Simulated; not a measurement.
# Energy, volume and coordination in GaS5

The calculation used DFT PBE, scalar-relativistic, plane waves, PAW. Settings: cutoff 420 eV, Γ-centred meshes spaced at most about 0.3 Å⁻¹, and about 0.25 Å⁻¹ or finer for metals (2π included), Gaussian smearing. No spin polarisation.

These are static total energies at zero pressure. Rows are sorted by volume; energies count from the lowest form computed. Coordination counts S atoms around Ga (those within 1.25 times the shortest such distance or 1.15 times the sum of covalent radii).

```csv
row,form,source,atoms,coordination,V (Å³/atom),gap on mesh (eV),ΔE (meV/atom)
1,I-4,invented,6,Ga 4,19.9,0,0
2,P4/mmm,invented,6,Ga 6,20.0,0,3
3,I4/mmm,invented,6,Ga 6,20.4,0,70
4,P6/mmm,invented,6,Ga 2,21.2,0,95
5,I4/m,invented,6,Ga 4,22.2,0,75
6,P-3m1,invented,12,Ga 3,24.0,0,?
```

The cell of row 6:

```cif
data_structure
_symmetry_space_group_name_H-M 'P 1'
_symmetry_Int_Tables_number 1
_cell_length_a 7.8602
_cell_length_b 7.8602
_cell_length_c 5.3878
_cell_angle_alpha 90.000
_cell_angle_beta 90.000
_cell_angle_gamma 120.000
_cell_volume 288.28
loop_
_atom_site_label
_atom_site_type_symbol
_atom_site_fract_x
_atom_site_fract_y
_atom_site_fract_z
_atom_site_occupancy
Ga1 Ga 0.66667 0.33333 0.94075 1
Ga2 Ga 0.33333 0.66667 0.05926 1
S1 S 0.00000 0.50000 0.00000 1
S2 S 0.50000 0.50000 0.00000 1
S3 S 0.50000 0.00000 0.00000 1
S4 S 0.13648 0.27297 0.59088 1
S5 S 0.86352 0.13648 0.40913 1
S6 S 0.72703 0.86352 0.59088 1
S7 S 0.86352 0.72703 0.40913 1
S8 S 0.27297 0.13648 0.40913 1
S9 S 0.13648 0.86352 0.59088 1
S10 S 0.00000 0.00000 0.00000 1
```

Q: Estimate the missing energy, and say where the row ranks.

A: 78 meV/atom, which puts it level, within the accuracy, with row 5 and below row 4. Counting S atoms around Ga, row 6 has Ga 3 and the lowest form (row 1) has Ga 4. Row 6 and the lowest form (row 1) both hold S–S units of three or more atoms.

An observed structure of this formula, if there is one, may be missing.

For metals, differences of a few meV/atom aren't resolved. Weakly bound directions are ill-defined at this level, which has no dispersion term (I4/m, P-3m1, P6/mmm), and this can change margins and order among such cells. In I-4, P4/mmm, I4/mmm, I4/m, P6/mmm an odd number of electrons in the primitive cell allows no gap without spin; a larger cell or a magnetic state could open one. Cells relaxed within their symmetry can be saddle points. Some candidate types were left out of the draw beforehand, so a known form may be missing.
